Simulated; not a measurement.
# ZnSO4: a trial structure relaxed

The task: take a trial cell of ZnSO4 to zero force and stress.

Method: DFT PBE, scalar-relativistic, plane waves, PAW.

## 1. The system as given

It takes space group F-43m (No. 216, cubic). Conventional cell: a = 6.745 Å, b = 6.745 Å, c = 6.745 Å, α = 90.00°, β = 90.00°, γ = 90.00°. Zn (site symmetry -43m) has 12 O at 2.79 Å as nearest neighbours. Around S (site symmetry -43m) lie 4 O at 1.48 Å. Around O (site symmetry 3m) lie 1 S at 1.48 Å.

Coordinates:

```cif
data_structure
_symmetry_space_group_name_H-M 'F-43m'
_symmetry_Int_Tables_number 216
_cell_length_a 6.7449
_cell_length_b 6.7449
_cell_length_c 6.7449
_cell_angle_alpha 90.000
_cell_angle_beta 90.000
_cell_angle_gamma 90.000
_cell_volume 306.85
loop_
_atom_site_label
_atom_site_type_symbol
_atom_site_symmetry_multiplicity
_atom_site_Wyckoff_symbol
_atom_site_fract_x
_atom_site_fract_y
_atom_site_fract_z
_atom_site_occupancy
Zn1 Zn 4 b 0.50000 0.00000 0.00000 1
S1 S 4 a 0.00000 0.00000 0.00000 1
O1 O 16 e 0.12700 0.12700 0.87300 1
```

Recipe of the guess: species swapped into a database cell of KClO4 (F-43m, No. 216), with Zn on the K sites and S on the Cl sites. Its size is a rough estimate.

## 2. The guess as it stands, on a coarse mesh

File input.yaml:

```yaml
crystal:
  lattice:
    - [0.0, 3.3724366, 3.3724366]
    - [3.3724366, 0.0, 3.3724366]
    - [3.3724366, 3.3724366, 0.0]
  atoms:
    - { symbol: Zn, position: [0.5, 0.5, 0.5] }
    - { symbol: S, position: [0.0, 0.0, 0.0] }
    - { symbol: O, position: [0.61899999, 0.127, 0.127] }
    - { symbol: O, position: [0.127, 0.127, 0.127] }
    - { symbol: O, position: [0.127, 0.61899999, 0.127] }
    - { symbol: O, position: [0.127, 0.127, 0.61899999] }
basis:
  ecutwfc: 420
kpoints:
  mp_grid: { grid: [4, 4, 4] }
hamiltonian:
  xc: pbe
scf:
  occupations: { method: gaussian, width: 0.1 }
  lower_state_search: "off"
output:
  forces: true
  stress: true
  eigenvalues: true
```

Started as:

```bash
dft run input.yaml --threads 1 --pin off --max-ram 2560MiB --backend cpu --events-out ev --progress --plain --runs-dir out
```

Log (excerpt; [...] marks lines left out):

```text
Warning: RAYON_NUM_THREADS=1 ignored (pool sized by the plan → 1); use --threads N
[...]
Pseudopotentials: kind: paw
Pseudopotential: Zn, paw, valence charge 12, recommended cutoff 420 eV (normal), Zn.paw
Pseudopotential: S, paw, valence charge 6, recommended cutoff 420 eV (normal), S.paw
Pseudopotential: O, paw, valence charge 6, recommended cutoff 420 eV (normal), O.paw
Functional definition: PBE
[...]
Crystal: 6 atoms, lattice volume = 76.712 Å³
Basis set: ecut = 420 eV, 1459 PW (Γ), exchange–correlation on 64×64×64 points (8 copies of the dense FFT grid, shifted against one another)
Bands: 27, of which v1, the nominal top of the filled ones, is band 21 counted from 1 (20 counted from 0)
Symmetry: 24 space group operations
[...]
SCF converged after 8 iterations
Free energy (F): -6484.386066 eV
[...]
E sigma→0 (E₀):  -6484.376774 eV
Entropy (-TS):   -0.018584 eV (-3.097 meV/atom)
Fermi energy:    4.842455 eV
[...]
--- Forces (eV/Å), atoms counted from 1 ---
  atom   1  Zn    -0.00000000     0.00000000     0.00000000
  atom   2  S      0.00000000    -0.00000000    -0.00000000
  atom   3  O     -0.37386404     0.37386404     0.37386404
  atom   4  O     -0.37386404    -0.37386404    -0.37386404
  atom   5  O      0.37386404    -0.37386404     0.37386404
  atom   6  O      0.37386404     0.37386404    -0.37386404
[...]
--- Stress (GPa, compression-positive) ---
        8.590191       0.000000      -0.000000
       -0.000000       8.590191       0.000000
       -0.000000       0.000000       8.590191
  P = ⅓ Tr σ = 8.5902 GPa (85.902 kbar)
--- Band table (eV; the first three rows and the last of 8) ---
[... band rows left out ...]
[...]
```

Wall time 2.1 s (1 thread of Arm Neoverse V2, shared host); peak memory 0.29 GiB.

Read-out: pressure 8.6 GPa, largest force 0.65 eV/Å, gap on this mesh none (metal). A cheap, loose relaxation comes first.

## 3. Spin check on a coarse mesh

File input.yaml:

```yaml
crystal:
  lattice:
    - [0.0, 3.3724366, 3.3724366]
    - [3.3724366, 0.0, 3.3724366]
    - [3.3724366, 3.3724366, 0.0]
  atoms:
    - { symbol: Zn, position: [0.5, 0.5, 0.5] }
    - { symbol: S, position: [0.0, 0.0, 0.0] }
    - { symbol: O, position: [0.61899999, 0.127, 0.127], spin: 1.0 }
    - { symbol: O, position: [0.127, 0.127, 0.127], spin: 1.0 }
    - { symbol: O, position: [0.127, 0.61899999, 0.127], spin: 1.0 }
    - { symbol: O, position: [0.127, 0.127, 0.61899999], spin: 1.0 }
basis:
  ecutwfc: 420
kpoints:
  mp_grid: { grid: [4, 4, 4] }
hamiltonian:
  xc: pbe
scf:
  occupations: { method: gaussian, width: 0.1 }
  lower_state_search: "off"
output:
  forces: true
  stress: true
  eigenvalues: true
  populations: true
magnetization:
  spin_polarized: true
```

Started as:

```bash
dft run input.yaml --threads 1 --pin off --max-ram 2560MiB --backend cpu --events-out ev --progress --plain --runs-dir out
```

Log (excerpt; [...] marks lines left out):

```text
[...]
SCF converged after 19 iterations
Magnetization: 0.0000 μB (21.0000 up, 21.0000 down)
Absolute magnetization: 0.0000 μB (∫|ρ↑−ρ↓|, with the PAW one-centre terms)
Spin contamination: 0.0000 ħ² per cell (⟨S²⟩ above its minimum at these occupations)
[...]
       -0.000000       0.000000       8.590304
  P = ⅓ Tr σ = 8.5903 GPa (85.903 kbar)
--- Band table (eV; the first three rows and the last of 16) ---
[...]
--- Löwdin populations: 6 sites ---
  site symbol       q [e]    m [muB]
     0     Zn     10.5949     0.0000
     1      S      3.5875     0.0000
     2      O      6.7795    -0.0000
     3      O      6.7795    -0.0000
     4      O      6.7795    -0.0000
     5      O      6.7795    -0.0000
  spilling = 0.016657 (of n_electrons = 42.000000)
```

Wall time 8.5 s (1 thread of Arm Neoverse V2, shared host); peak memory 0.31 GiB.

Site by site:

| atom | Löwdin electrons |
| --- | --- |
| Zn1 | 10.60 |
| S2 | 3.59 |
| O3 | 6.78 |
| O4 | 6.78 |
| O5 | 6.78 |
| O6 | 6.78 |

The Löwdin counts miss 0.70 of the 42 electrons, which the atomic orbitals do not span, so they are no charges.

The same cell is solved with trial moments on O. The largest site moment that stays is 0.00 μB and the cell's total 0.00 μB. The workflow keeps spin only above 0.25 μB on a site, so the next run goes without spin.

(Continued in part 2 of 3.)
